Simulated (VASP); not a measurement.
Here is a VASP 6.6.1 calculation.

INCAR

```
ALGO = Normal
EDIFF = 1E-7
EDIFFG = -0.005
ENCUT = 520
GGA = PE
IBRION = 2
ISIF = 3
ISMEAR = 0
KPAR = 4
LASPH = T
LCHARG = F
LREAL = F
LWAVE = F
NELM = 120
NSW = 60
POTIM = 0.3
PREC = Accurate
SIGMA = 0.1
```

The input KPOINTS:

```
k-points
0
Gamma
  12 12 8
```

The input POSCAR:

```
TiSn                                    
1.0
    2.3997777765     -2.0146897674      0.0008240747
    2.3997777765      2.0146897674      0.0008240747
   -0.3743799060      0.0000000000      4.1058335781
  Ti              Sn            
     1     1
Direct
     0.5000000000000000    0.5000000000000000    0.0000000000000000
     0.0000000000000000    0.0000000000000000    0.5000000000000000
```

Potentials or basis: VASP PAW PBE potentials, release 64 (Ti_sv, Sn_d).

Run with:

```sh
$ cat potpaw_PBE.64/Ti_sv/POTCAR potpaw_PBE.64/Sn_d/POTCAR > POTCAR
$ mpirun -np 4 vasp_std > vasp.out
```

Estimate the band gap on the k mesh.

none (metal or under the smearing width).

What does it give for the relaxed volume?

19.86 Å³/atom.

Final structure:
```yaml
crystal:
  lattice:
    - [2.40024, -2.01478, 0.00090]
    - [2.40024, 2.01478, 0.00090]
    - [-0.37432, 0.00000, 4.10652]
  atoms:
    - { symbol: Ti, position: [0.50000, 0.50000, 0.00000] }
    - { symbol: Sn, position: [0.00000, 0.00000, 0.50000] }
```

Time and hardware: the PBE cell relaxation behind this (2 atoms in its input) took 40 s on 4 MPI ranks of AMD EPYC 9R45 (Zen 5). The host was shared with other jobs, which can slow a run.
